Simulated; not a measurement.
# Structures of Cs3Sc: which is lowest?

Plane-wave DFT with scalar-relativistic PAW potentials, cutoff 420 eV, Γ-centred meshes chosen by cell and gap, Gaussian smearing with energies taken to zero width. Every cell was relaxed (cell and atoms) in a run of its own, within the symmetry of its start. Functional: PBE.

Relaxed structures (starts from databases or built by putting these elements on another compound's sites):
A. Pm-3m, 4 atoms in the computed cell, a = 6.659 Å; sites (symmetry × multiplicity) Cs 4/mm.m × 3, Sc m-3m × 1; start: built
B. I4/mmm, 4 atoms in the computed cell, a = 6.870 Å, c = 12.342 Å; sites (symmetry × multiplicity) Cs -4m2 × 4 + 4/mmm × 2, Sc 4/mmm × 2; start: built
C. P6_3/mmc, 8 atoms in the computed cell, a = 7.407 Å, c = 13.464 Å; sites (symmetry × multiplicity) Cs -6m2 × 2 + 3m. × 4, Sc -6m2 × 2; start: built

Q: Rank them by energy. Could pressure change the order?

A:
```csv
structure,group,E − E(lowest) (meV/atom),V (Å³/atom),gap on mesh (eV)
B,I4/mmm,0.0,72.82,0.00
C,P6_3/mmc,9.1,79.96,0.00
A,Pm-3m,14.7,73.81,0.00
```

B is lowest, 9 meV/atom under C. The lowest is also the densest of these, so pressure wouldn't bring one of the others in at first order. Other structures may lie lower than all of these, and vibrations aren't counted.

Spin-orbit coupling is left out, which matters for the bands of heavy elements.

Timing: 3 timed runs behind this (PBE cell relaxation; inputs of 4 to 8 atoms) took 44 s to 3.3 min of wall time each, on one thread of Intel Xeon 6975P-C (Granite Rapids) or Intel Xeon Platinum 8375C (Ice Lake). Launch command: `dft run input.yaml --threads 1 --pin off --max-ram 2560MiB --backend cpu --events-out ev --progress --plain --runs-dir out`. The hosts were shared with other jobs. The program was a development build.
